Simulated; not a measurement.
Runs of the program on CrBr2. It takes space group P-3m1 (No. 164, trigonal). The conventional cell has a = 3.935 Å, b = 3.935 Å, c = 6.347 Å, α = 90.00°, β = 90.00°, γ = 120.00°. Cr (site symmetry -3m) has 6 Br at 2.78 Å as nearest neighbours. Br (site symmetry 3m) is surrounded by 3 Cr at 2.78 Å. Measurements of this composition are mostly on another form, of space group No. 12.

| level | spin | fixed moment (μB) | cutoff (eV) | gap on the mesh (eV) | pressure (GPa) | moment (μB) | largest force (eV/Å) |
| --- | --- | --- | --- | --- | --- | --- | --- |
| PBE | collinear, ferromagnetic start | 4 | 420 | - | -3.7 | 4.00 | 0.83 |
| PBE | collinear, random start | - | 420 | none | -3.7 | 4.00 | 0.83 |
| PBE | collinear, ferromagnetic start | - | 420 | none | -3.7 | 4.00 | 0.83 |
| r2SCAN | collinear, ferromagnetic start | 3 | 500 | - | -5.5 | 3.00 | (a) |

Alike in all rows: task single point; potentials or basis built-in PAW; cell as given; k mesh 6 × 6 × 3; smearing gaussian 0.05 eV.

Q: Estimate the missing entries.

A: (a) 1.06.

Caveats: this functional lacks dispersion, which binds the layers, so the pressure and a relaxed spacing across them are unreliable (some runs); the total moment is fixed, so each spin has its own Fermi level (some runs); the thresholds are loose for stress (some runs); semilocal functionals often make such compounds metallic where correlation or magnetic order opens a gap, which also shifts bond lengths (some runs); the magnetic or orbital state may not be the lowest (some runs); the PAW data sets come from PBE, with cores solved anew for the run's functional, which leaves a small shift of forces and pressure (some runs); forces of over 1 eV/Å show positions far from the minimum, so gaps and moduli don't describe the material at rest (some runs).

A k mesh can miss the band edges, and the runs leave out spin-orbit coupling on Br.

A gap of «none» marks a metal or a gap under the smearing width.

Wall-clock times with 3 atoms in the input: PBE single point (3 runs), 2.1 to 2.6 s each; r2SCAN single point, 2 min. They ran on 2 threads of Arm Neoverse V2. Launch command: `dft run input.yaml --threads 2 --pin off --max-ram 5632MiB --backend cpu --events-out ev --progress --plain --runs-dir out`. The times give a sense of scale, and aren't a controlled comparison. The hosts were shared with other jobs. The program was a development build.
